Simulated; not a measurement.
Method: DFT PBE, scalar-relativistic, plane waves, PAW. Settings: cutoff 420 eV, Γ-centred meshes spaced at most about 0.3 Å⁻¹, and about 0.25 Å⁻¹ or finer for metals (2π included), Gaussian smearing. No spin polarisation.

All energies are static (0 K, no zero-point motion).

Question: Order these relaxed structures of B2Ru3 by energy, lowest first, with the energy over the lowest of them.
1.

```xyz
10
Lattice="5.1003 0.0000 0.0000 0.0000 5.1003 0.0000 0.0000 0.0000 5.1003" Properties=species:S:1:pos:R:3 pbc="T T T"
B     1.2751    1.2751    1.2751
B     1.2751    3.8252    3.8252
B     3.8252    3.8252    1.2751
B     3.8252    1.2751    3.8252
Ru    0.0000    2.5502    2.5502
Ru    0.0000    2.5502    0.0000
Ru    2.5502    0.0000    2.5502
Ru    0.0000    0.0000    2.5502
Ru    2.5502    0.0000    0.0000
Ru    2.5502    2.5502    0.0000
```

2.

```xyz
10
Lattice="2.8450 0.0000 0.0000 -1.4225 2.4638 0.0000 0.0000 0.0000 15.6227" Properties=species:S:1:pos:R:3 pbc="T T T"
B     0.0000    1.6425    2.4491
B     1.4225    0.8213   10.2605
B     0.0000    1.6425    5.3622
B     1.4225    0.8213   13.1736
Ru    0.0000    1.6425   14.5517
Ru    1.4225    0.8213    6.7403
Ru    0.0000    1.6425    8.8825
Ru    1.4225    0.8213    1.0711
Ru    0.0000    1.6425   11.7171
Ru    1.4225    0.8213    3.9057
```

Answer: 2 (0 meV/atom), 1 (710 meV/atom). Forms: cell 2 P6_3/mmc; cell 1 Pn-3m. Counting B atoms around Ru (those within 1.25 times the shortest such distance or 1.15 times the sum of covalent radii, 1.27 where that leaves under three; a slash parts the counts of unlike sites): cell 2 has Ru 3/6; cell 1 has Ru 4. Both come from invented guesses.

Cells relaxed within their symmetry can be saddle points. Some types were kept out of the candidates beforehand, so the set may lack a known form.
